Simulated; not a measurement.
Theory: DFT PBE, scalar-relativistic, plane waves, PAW. All cells share a 420 eV cutoff and Γ-centred k meshes spaced about 0.3 Å⁻¹ or finer (0.25 for metals, 2π included). No spin polarisation.

All energies are static (0 K, no zero-point motion).

Two forms of Sb₇S were relaxed alike.

A.

Space group R-3m:H (No. 166). a = 8.696 Å, b = 8.696 Å, c = 22.319 Å, α = 90.00°, β = 90.00°, γ = 120.00°
```tsv
atom	site	symmetry	x	y	z
Sb	18h	.m	0.6711	0.8356	0.9508
Sb	18h	.m	0.4984	0.5016	0.8810
Sb	6c	3m	0.6667	0.3333	0.9499
S	6c	3m	0.0000	0.0000	0.9019
```

B.

Space group Pm-3m (No. 221). a = 6.138 Å, b = 6.138 Å, c = 6.138 Å, α = 90.00°, β = 90.00°, γ = 90.00°
| atom | site | symmetry | x | y | z |
| --- | --- | --- | --- | --- | --- |
| Sb | 3d | 4/mm.m | 0.5000 | 0.0000 | 0.0000 |
| Sb | 3c | 4/mm.m | 0.5000 | 0.0000 | 0.5000 |
| Sb | 1b | m-3m | 0.5000 | 0.5000 | 0.5000 |
| S | 1a | m-3m | 0.0000 | 0.0000 | 0.0000 |

Task: Which form is favoured at zero pressure, and by what margin per atom?

Result: A is lower, by 50 meV/atom. A has space group R-3m (No. 166), 30.5 Å³/atom and no gap on its mesh; B has space group Pm-3m (No. 221), 28.9 Å³/atom and no gap. Counting Sb atoms around S (those within 1.25 times the shortest such distance or 1.15 times the sum of covalent radii, 1.27 where that leaves under three; the shortest distance is added where it exceeds 1.18 times the sum of covalent radii), A has S 3 and B has S 6 from 3.1 Å. A holds Sb–Sb nets (shortest 2.96 Å); in B the shortest Sb–Sb distance is 3.07 Å, near bonding range too. The lower one is the more open, so pressure narrows the difference. Even the lower one lies +0.05 eV/atom against the reference forms of the elements (uncorrected), so neither is stable at this level. In A, Sb on a site of symmetry m is surrounded by 1 S at 2.71 Å, 2 Sb at 2.96 Å and 3 Sb at 3.31–3.37 Å; Sb on a second site of symmetry m has 3 Sb at 2.96 Å, 2 Sb at 3.31 Å and 1 S at 3.59 Å; S is surrounded by 3 Sb at 2.71 Å and 3 Sb at 3.59 Å; 1 more site not described. In B, around Sb on a site of symmetry 4/mmm lie 2 S at 3.07 Å and 4 Sb at 3.07 Å; Sb on a second site of symmetry 4/mmm has 6 Sb at 3.07 Å; around S lie 6 Sb at 3.07 Å; 1 more site not described. Both come from trial cells of a structure search.

Spin–orbit coupling, which can matter for Sb, is left out. Cells relaxed within their symmetry can be saddle points.

Cost: of two of the runs behind this (PBE cell relaxation; inputs of 8 to 16 atoms), the shorter needed 2.9 min of wall time and the longer 29 min, on one thread of Intel Xeon at 2.5 GHz (Skylake/Cascade Lake). Launch command: `dft run input.yaml --threads 1 --pin off --max-ram 2560MiB --backend cpu --events-out ev --progress --plain --runs-dir out`. The hosts were shared with other jobs. The program was a development build.
